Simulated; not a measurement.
**A plane-wave run on Ca4Mg3Si4**

Input file of the program:

```yaml
crystal:
  lattice:
    - [7.241596, 0.001818, -0.003817]
    - [0.001078, 4.287299, -7.7e-05]
    - [-0.004253, -0.000144, 8.071482]
  atoms:
    - { symbol: Ca, position: [0.014755, 0.246854, 0.675046] }
    - { symbol: Ca, position: [0.481164, 0.772117, 0.165737] }
    - { symbol: Ca, position: [0.528197, 0.256473, 0.805037] }
    - { symbol: Ca, position: [0.973572, 0.75292, 0.319161] }
    - { symbol: Si, position: [0.275998, 0.246963, 0.389206] }
    - { symbol: Si, position: [0.227445, 0.744296, 0.885636] }
    - { symbol: Si, position: [0.779855, 0.282401, 0.13226] }
    - { symbol: Si, position: [0.729999, 0.751529, 0.604966] }
    - { symbol: Mg, position: [0.149076, 0.256783, 0.068988] }
    - { symbol: Mg, position: [0.337945, 0.742491, 0.581442] }
    - { symbol: Mg, position: [0.832295, 0.744827, 0.941541] }
kpoints:
  mp_grid: { grid: [3, 4, 3], shift: [0.5, 0.0, 0.0] }
magnetization:
  spin_polarized: false
scf:
  occupations: { method: gaussian, width: 0.0204 }
  lower_state_search: "off"
  max_iter: 200
hamiltonian:
  pseudopotentials: { kind: paw }
  xc: r2scan
basis:
  ecutwfc: 500
  fft_grid_basis: typed
output:
  forces: true
  stress: true
  eigenvalues: true
  populations: true
  elf: true
  write_potential: true
  volumetric_format: npy
  dos:
    e_range: [-12, 8]
    de: 0.05
    projected: { site_lists: { Ca: [Ca], Mg: [Mg], Si: [Si] } }
checkpoint:
  read: saved_state
```

Command:

```sh
dft run input.yaml --threads 2 --pin off --max-ram 2560MiB --backend cpu --events-out ev --progress --plain --runs-dir out
```

The run starts from an earlier solution of this cell. 

Excerpt of what it printed:

```
SCF iter   1: F=-15625.1413 eV  Δρ=6.82e-4  dr2=6.09e-4  dr2_τ=3.29e-4
SCF iter   2: F=-15625.1417 eV  Δρ=3.66e-4  dr2=2.39e-4  dr2_τ=7.92e-5
SCF iter   3: F=-15625.1418 eV  Δρ=5.17e-5  dr2=2.28e-5  dr2_τ=9.54e-7
SCF iter   4: F=-15625.1419 eV  Δρ=3.00e-5  dr2=3.80e-6  dr2_τ=3.43e-7
SCF iter   5: F=-15625.1419 eV  Δρ=6.87e-6  dr2=2.51e-7  dr2_τ=6.33e-9
SCF iter   6: F=-15625.1419 eV  Δρ=2.37e-6  dr2=2.69e-8  dr2_τ=6.77e-10
Free energy (F): -15625.1419 eV
Harris-Foulkes:  -15625.1419 eV  (|F-HF|=8.73e-9)
Internal energy: -15625.1400 eV  (E = F + TS)
E sigma→0 (E₀):  -15625.1410 eV
Entropy (-TS):   -0.0019 eV (-0.172 meV/atom)
Fermi energy:    6.6550 eV
--- Forces (eV/Å), atoms counted from 1 ---
  atom   1  Ca    -0.2919     0.0229     0.3209
  atom   2  Ca     0.3385    -0.1115     1.5355
  atom   3  Ca    -0.1065    -0.1486    -0.2224
  atom   4  Ca     0.1015     0.2586     0.0200
  atom   5  Si    -0.1407     0.0392    -0.1140
  atom   6  Si    -0.2038     0.3080     0.1239
  atom   7  Si    -0.4045    -1.0007    -0.5443
  atom   8  Si    -0.4949    -0.0145     0.5717
  atom   9  Mg    -0.1692    -0.1491    -0.1118
  atom  10  Mg     0.5717     0.1728    -0.9953
  atom  11  Mg     0.7998     0.6228    -0.5842
--- Stress (GPa, compression-positive) ---
        4.4360       0.2774      -0.7265
        0.2774       4.2645      -0.6334
       -0.7265      -0.6334       3.5655
  P = ⅓ Tr σ = 4.0887 GPa (40.887 kbar)
--- Löwdin populations: 11 sites ---
  site symbol       q [e]
     0     Ca      8.5226
     1     Ca      8.4887
     2     Ca      8.5361
     3     Ca      8.5004
     4     Si      5.9427
     5     Si      6.1864
     6     Si      5.9908
     7     Si      5.7000
     8     Mg      8.7134
     9     Mg      8.7169
    10     Mg      8.7713
  spilling = 0.0224 (of n_electrons = 86.0000)
```

Origin: a cell with a point defect, so it need not be a known compound. Caveats: the k mesh is coarse if the cell is a metal; atoms or cell far from equilibrium.

The run behind this (11 atoms in its input) needed 68 s of wall time on 2 threads (processor not recorded). The program was a development build.
